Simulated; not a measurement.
**CaGaBiH, relaxation**

Run with:

```bash
dft run input.yaml --threads 2 --pin off --max-ram 3584MiB --backend cpu --events-out ev --progress --plain --runs-dir out
```

The input file (plane waves):

```yaml
crystal:
  lattice:
    - [2.262174, 3.918196, 0.0]
    - [-2.262174, 3.918196, 0.0]
    - [0.0, 0.0, 5.125538]
  atoms:
    - { symbol: H, position: [0.6667, 0.6666, 0.964] }
    - { symbol: Bi, position: [0.3333, 0.3334, 0.4465] }
    - { symbol: Ga, position: [0.6667, 0.6666, 0.6164] }
    - { symbol: Ca, position: [0.0, 0.0, 0.0] }
  symmetry: { tolerance: 0.0003 }
kpoints:
  mp_grid: { grid: [8, 8, 6], shift: [0, 0, 0] }
magnetization:
  spin_polarized: false
scf:
  occupations: { method: fermi_dirac }
  lower_state_search: "off"
hamiltonian:
  pseudopotentials: { kind: paw }
  xc: r2scan
basis:
  ecutwfc: 500
  fft_grid_basis: typed
relax:
  max_steps: 40
  f_tol: 0.03
output:
  forces: true
  stress: true
  eigenvalues: true
  bader: true
  populations: true
  elf: true
  write_potential: true
  volumetric_format: npy
  dos:
    e_range: [-12, 8]
    de: 0.05
    projected: { site_lists: { Bi: [Bi], Ca: [Ca], Ga: [Ga], H: [H] } }
checkpoint:
  read: saved_state
```

Origin of the cell: a known structure type with other elements, at an estimated volume, so it need not be a known compound.

The smearing width isn't typed, so it takes its default of 0.1 eV.

The saved state is a converged single point of the same cell.

Steps:

```csv
step,ΔF (meV/atom),max force component (eV/Å),SCF iterations,step was
1,0.0,0.166,7,accepted
2,-0.5,0.210,8,accepted
3,-3.1,0.037,7,accepted
4,-3.2,0.015,6,accepted
```

Step 1, with forces in eV/Å:

```xyz
4
Lattice="2.262 3.918 0.000 -2.262 3.918 0.000 0.000 0.000 5.126" Properties=species:S:1:pos:R:3:forces:R:3 pbc="T T T" step=1
H     0.000    5.224    4.941    0.000    0.000   -0.097
Bi    0.000    2.612    2.289    0.000    0.000    0.160
Ga    0.000    5.224    3.159    0.000    0.000    0.103
Ca    0.000    0.000    0.000    0.000    0.000   -0.166
```

Step 2, with forces in eV/Å:

```xyz
4
Lattice="2.262 3.918 0.000 -2.262 3.918 0.000 0.000 0.000 5.126" Properties=species:S:1:pos:R:3:forces:R:3 pbc="T T T" step=2
H     0.000    5.224    4.946    0.000    0.000   -0.051
Bi    0.000    2.612    2.400    0.000    0.000   -0.210
Ga    0.000    5.224    3.185    0.000    0.000    0.108
Ca    0.000    0.000   -0.142    0.000    0.000    0.153
```

Step 3, with forces in eV/Å:

```xyz
4
Lattice="2.262 3.918 0.000 -2.262 3.918 0.000 0.000 0.000 5.126" Properties=species:S:1:pos:R:3:forces:R:3 pbc="T T T" step=3
H     0.000    5.224    4.939    0.000    0.000   -0.029
Bi    0.000    2.612    2.343    0.000    0.000    0.002
Ga    0.000    5.224    3.180    0.000    0.000    0.037
Ca    0.000    0.000   -0.073    0.000    0.000   -0.010
```

Step 4, with forces in eV/Å:

```xyz
4
Lattice="2.262 3.918 0.000 -2.262 3.918 0.000 0.000 0.000 5.126" Properties=species:S:1:pos:R:3:forces:R:3 pbc="T T T" step=4
H     0.000    5.224    4.937    0.000    0.000   -0.009
Bi    0.000    2.612    2.346    0.000    0.000   -0.003
Ga    0.000    5.224    3.183    0.000    0.000    0.015
Ca    0.000    0.000   -0.076    0.000    0.000   -0.003
```

```yaml
Free_energy_lowered_by: 3.2 meV/atom
Final_pressure: 1.30 GPa
Relaxation_steps_listed: 4
```

Caveats: no moments, though an odd count or open d shells may carry them; no spin-orbit coupling, though heavy elements are present; the SCF threshold is looser than advised for a stress; the relaxation held the start's symmetry, so the end may be a saddle point.

The run took 110 s on 2 threads of Arm Neoverse V1 (shared host), peak memory 0.67 GiB, from a saved density.
